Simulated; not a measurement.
Method: DFT PBE, scalar-relativistic, plane waves, PAW. Settings: cutoff 420 eV, Γ-centred meshes spaced at most about 0.3 Å⁻¹, and about 0.25 Å⁻¹ or finer for metals (2π included), Gaussian smearing. No spin polarisation.

Temperature and zero-point effects are left out.

Compare these two cells of Au₂S₂O, each relaxed at this level.

A.

```cif
data_structure
_symmetry_space_group_name_H-M 'Cm'
_symmetry_Int_Tables_number 8
_cell_length_a 10.4382
_cell_length_b 5.0312
_cell_length_c 4.8590
_cell_angle_alpha 90.000
_cell_angle_beta 95.194
_cell_angle_gamma 90.000
_cell_volume 254.13
loop_
_atom_site_label
_atom_site_type_symbol
_atom_site_symmetry_multiplicity
_atom_site_Wyckoff_symbol
_atom_site_fract_x
_atom_site_fract_y
_atom_site_fract_z
_atom_site_occupancy
S1 S 2 a 0.22774 0.50000 0.30234 1
S2 S 2 a 0.20191 0.00000 0.79896 1
Au1 Au 2 a 0.25135 0.00000 0.30830 1
Au2 Au 2 a 0.26670 0.50000 0.81047 1
O1 O 2 a 0.05722 0.00000 0.76894 1
```

B.

```cif
data_structure
_symmetry_space_group_name_H-M 'P4mm'
_symmetry_Int_Tables_number 99
_cell_length_a 4.1837
_cell_length_b 4.1837
_cell_length_c 8.0007
_cell_angle_alpha 90.000
_cell_angle_beta 90.000
_cell_angle_gamma 90.000
_cell_volume 140.04
loop_
_atom_site_label
_atom_site_type_symbol
_atom_site_symmetry_multiplicity
_atom_site_Wyckoff_symbol
_atom_site_fract_x
_atom_site_fract_y
_atom_site_fract_z
_atom_site_occupancy
S1 S 1 b 0.50000 0.50000 0.72806 1
S2 S 1 b 0.50000 0.50000 0.35003 1
Au1 Au 2 c 0.00000 0.50000 0.52431 1
O1 O 1 b 0.50000 0.50000 0.91418 1
```

**Question.** Which form is favoured at zero pressure, and by what margin per atom?

**Answer.** B is lower, by 69 meV/atom. A has space group Cm (No. 8), 25.4 Å³/atom and no gap on its mesh; B has space group P4mm (No. 99), 28.0 Å³/atom and no gap. Counting Au or S atoms around O (for each partner element, those within 1.25 times its shortest distance or 1.15 times the sum of covalent radii, where it is the nearest in units of that sum or under 1.3), A and B both have O 1. Both come from invented guesses.

No dispersion correction is applied, so the spacing and binding between layers, chains or molecules are poorly described (Cm, P4mm), and this can change margins and order among such cells. Spin–orbit coupling, which can matter for Au, is left out. Cells relaxed within their symmetry can be saddle points.
